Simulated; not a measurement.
A plane-wave run on TlNi₂S₂

Input file of the program:

```yaml
crystal:
  lattice:
    - [0.000586, 3.813979, 0.027216]
    - [3.931606, 0.000586, -0.065619]
    - [2.076586, 1.861457, -6.561733]
  atoms:
    - { symbol: Ni, position: [0.775479, 0.230358, 0.503238], spin: 2, spin_axis: [0.29126, 0.26108, -0.92033] }
    - { symbol: Ni, position: [0.236916, 0.756116, 0.510426], spin: 2, spin_axis: [0.29126, 0.26108, -0.92033] }
    - { symbol: S, position: [0.346206, 0.362106, 0.282026] }
    - { symbol: S, position: [0.634964, 0.651998, 0.724548] }
    - { symbol: Tl, position: [0.004634, 0.999937, 0.007511] }
kpoints:
  mp_grid: { grid: [5, 5, 3], shift: [0.5, 0.0, 0.0] }
magnetization:
  noncollinear: true
  spin_orbit: true
scf:
  occupations: { method: fermi_dirac }
  lower_state_search: "off"
  max_iter: 200
hamiltonian:
  pseudopotentials: { kind: paw_fr }
  xc: pbe
basis:
  ecutwfc: 420
  fft_grid_basis: typed
output:
  forces: true
  stress: true
  eigenvalues: true
  bader: true
  populations: true
  elf: true
  write_potential: true
  volumetric_format: npy
  dos:
    e_range: [-12, 8]
    de: 0.05
    projected: { site_lists: { Ni: [Ni], S: [S], Tl: [Tl] } }
    method: { smearing: { sigma: 0.1, scheme: gaussian } }
checkpoint:
  read: saved_state
```

The saved state is an earlier solution for the same cell, perhaps on another mesh. Magnetic state (reached from a saved solution, and it need not be the lowest): Ni1 along (-0.15, -0.17, -0.97), Ni2 along (-0.15, -0.17, -0.97).

Excerpt of what it printed:

```
Magnetization: |M| = 1.9860 μB,  M = (-0.3055, -0.3310, -1.9343) μB
Absolute magnetization: 2.0551 μB (∫|m|, with the PAW one-centre terms)
  site 0: m = (-0.1186, -0.1284, -0.7434) μB, |m| = 0.7637 μB  (R = 0.94 Å)
  site 1: m = (-0.1206, -0.1308, -0.7647) μB, |m| = 0.7851 μB  (R = 0.98 Å)
  site 2: m = (-0.0216, -0.0230, -0.1363) μB, |m| = 0.1399 μB  (R = 0.94 Å)
  site 3: m = (-0.0214, -0.0234, -0.1380) μB, |m| = 0.1416 μB  (R = 0.95 Å)
  site 4: m = (-0.0025, -0.0028, -0.0160) μB, |m| = 0.0164 μB  (R = 1.31 Å)
Free energy (F): -24965.1234 eV
Harris-Foulkes:  -24965.1234 eV  (|F-HF|=5.96e-8)
Internal energy: -24964.9310 eV  (E = F + TS)
E sigma→0 (E₀):  -24965.0272 eV
Entropy (-TS):   -0.1924 eV (-38.473 meV/atom)
Fermi energy:    9.3028 eV
--- Per-component energies (eV) ---
  E_band       = -850.1773
  E_kinetic    = 1103.6875
  E_local      = -12161.6656  (includes V_loc(G=0)·N_el)
  E_nonlocal   = 1657.9934
  E_hartree    = 5213.6812
  E_xc         = -589.8440
  E_vxc        = -529.4231  (∫ρ·V_xc dr)
  E_paw        = -14669.3050  (= ΣΔE_a)
  E_vpaw       = -1348.1010  (= ΣTr[D̂ρ^β])
  E_aug_tail   = 0.0010  (compensation charges beyond the density's cutoff)
  E_ewald      = -5519.4795
  E_smearing   = -0.1924  (= −TS)
--- Forces (eV/Å), atoms counted from 1 ---
  atom   1  Ni     0.2932    -0.3961     0.1081
  atom   2  Ni    -0.1449     0.1327    -0.0201
  atom   3  S      0.0126     0.2428    -1.7104
  atom   4  S     -0.1755     0.0578     1.6116
  atom   5  Tl     0.0146    -0.0372     0.0107
--- Stress (GPa, compression-positive) ---
       -6.5969      -0.3211       0.8558
       -0.3211      -6.0401       0.2127
        0.8558       0.2127      -5.8984
  P = ⅓ Tr σ = -6.1785 GPa (-61.785 kbar)
--- Löwdin populations: 5 sites ---
  site symbol       q [e]
     0     Ni     17.3894
     1     Ni     17.3825
     2      S      6.4099
     3      S      6.4045
     4     Tl     12.9271
  spilling = 0.0080 (of n_electrons = 61.0000)
--- Bader charges: 5 sites ---
  site symbol  charge [e]  shift [e]  m_x [muB]  m_y [muB]  m_z [muB]
     0     Ni      0.4577     0.0025    -0.1187    -0.1284    -0.7448
     1     Ni      0.4654     0.0029    -0.1205    -0.1307    -0.7647
     2      S     -0.7534     0.0028    -0.0313    -0.0334    -0.1977
     3      S     -0.7467     0.0026    -0.0307    -0.0337    -0.1991
     4     Tl      0.5770     0.0000    -0.0044    -0.0049    -0.0282
```

Origin: a strained cell with displaced atoms, so it need not be a known compound. Caveats: the SCF threshold is loose for a stress; the k mesh is coarse if the cell is a metal; atoms or cell far from equilibrium.

The run behind this (5 atoms in its input) needed 4 min on 2 threads (processor not recorded). The program was a development build.
